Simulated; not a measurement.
Level of theory: DFT PBE, scalar-relativistic, plane waves, PAW. All cells share a 420 eV cutoff and Γ-centred k meshes spaced about 0.3 Å⁻¹ or finer (0.25 for metals, 2π included). No spin polarisation.

All energies are static (0 K, no zero-point motion).

Two forms of SrZr2O3 were relaxed alike.

A.

```
Sr Zr O
1.0
    -1.67080    2.18616    5.85253
     1.67080   -2.18616    5.85253
     1.67080    2.18616   -5.85253
Sr Zr O
1 2 3
Cartesian
  0.0000 2.1862 0.0000
  0.0000 2.1862 3.7245
  1.6708 0.0000 2.1280
  1.6708 0.0000 0.0000
  0.0000 0.0000 3.8536
  0.0000 0.0000 7.8515
```

B.

```
Sr Zr O
1.0
     5.47674    0.00000    0.00000
    -2.73837    4.74299    0.00000
     0.00000    0.00000    3.26309
Sr Zr O
1 2 3
Direct
  0.00000 0.00000 0.00000
  0.33333 0.66667 0.50000
  0.66667 0.33333 0.50000
  0.50000 0.00000 0.00000
  0.00000 0.50000 0.00000
  0.50000 0.50000 0.00000
```

Problem. Which is lower in energy, and by how much?

Solution. A is lower, by 119 meV/atom. A has space group Immm (No. 71), 14.3 Å³/atom and no gap on its mesh; B has space group P6/mmm (No. 191), 14.1 Å³/atom and no gap. Counting O atoms around Sr and Zr (those within 1.25 times the shortest such distance or 1.15 times the sum of covalent radii; a plus sign parts nearer from farther groups), A has Sr 8, Zr 3+2 and B has Sr 6, Zr 6. Both come from trial cells of a structure search.

Trial moments fell under 0.15 μB along the way in Immm and P6/mmm; another start might hold them. With atoms moved at random, A came back. B had no clear such test and can be a saddle point.

Wall times, where recorded: PBE single point (2 runs, 6 atoms), 10 to 15 s each on one thread; PBE cell relaxation (2 runs, 6 atoms), 18 s to 2.8 min each on one thread; PBE phonon run, 7.3 min on 3 threads. They ran on Intel Xeon 6975P-C (Granite Rapids). Launch command of the longest: `dft run input.yaml --threads 3 --pin off --max-ram 7680MiB --backend cpu --events-out ev --progress --plain --runs-dir out`. Each time covers all that its run computed. The hosts were shared, and the program was a development build.
